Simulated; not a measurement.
Guessed and relaxed cells of ZrTa₃N₄

The guess for ZrTa₃N₄ was proposed by analogy with related compounds (P-6m2, No. 187). Its size is a guess.

POSCAR.start

```
Zr Ta N
1.0
     6.00291    0.00000    0.00000
    -3.00146    5.19868    0.00000
     0.00000    0.00000    2.97624
Zr Ta N
1 3 4
Direct
  0.00000 0.00000 0.00000
  0.50000 0.00000 0.00000
  0.00000 0.50000 0.00000
  0.50000 0.50000 0.00000
  0.16667 0.83333 0.50000
  0.66667 0.83333 0.50000
  0.66667 0.33333 0.50000
  0.16667 0.33333 0.50000
```

Computed with DFT PBE, scalar-relativistic, plane waves, PAW. Cutoff 420 eV, Gaussian smearing, Γ-centred meshes. Cell and atoms relax first on a coarse mesh, the cell is then made exact in the group found at 0.06 to 0.08 Å, and last on a converged mesh; the steps can't lower the symmetry of their start. No spin polarisation.

POSCAR.end

```
Zr Ta N
1.0
     5.98846    0.00000    0.00000
    -2.99423    5.18616    0.00000
     0.00000    0.00000    2.90072
Zr Ta N
1 3 4
Direct
  0.00000 0.00000 0.00000
  0.49853 0.99705 0.00000
  0.00295 0.50147 0.00000
  0.49853 0.50147 0.00000
  0.17266 0.82734 0.50000
  0.65468 0.82734 0.50000
  0.66667 0.33333 0.50000
  0.17266 0.34532 0.50000
```

The symmetry stays P-6m2 (No. 187). The volume per atom shrinks by 3.0 %, from 11.6 to 11.3 Å³. The shortest distance goes from 2.28 Å (Ta–N and Zr–N) to 2.23 Å (Ta–N).

```json
{
 "Volume per atom": "11.26 Å³",
 "Density": "12.72 g/cm³",
 "Formation energy": "−1.15 eV/atom",
 "Gap on the 6×6×10 mesh of the 8-atom cell": "0 eV (a metal)"
}
```

The zero of energy is the elements' standard structures at the same level (N₂ as a molecule); no fitted shifts are applied.

The last run used Gaussian smearing of 0.10 eV. These runs have no spin–orbit coupling, which can matter for Ta. A later test with randomly moved atoms came back to the same energy, though modes that don't fit the test's cell weren't probed. Another cell of the same search, in P-6m2, lies 19 meV/atom lower, so this cell isn't the stable form at this level.

Wall-clock times with 8 atoms in the input, where recorded: PBE single point (2 runs), 18 to 19 s each; PBE cell relaxation (3 runs), 21 s to 2 min each. They ran on one thread of Intel Xeon Platinum 8259CL (Skylake/Cascade Lake). Launch command: `dft run input.yaml --threads 1 --pin off --max-ram 2560MiB --backend cpu --events-out ev --progress --plain --runs-dir out`. Each time covers all that its run computed. The hosts were shared, so the times are rough. The program was a development build.
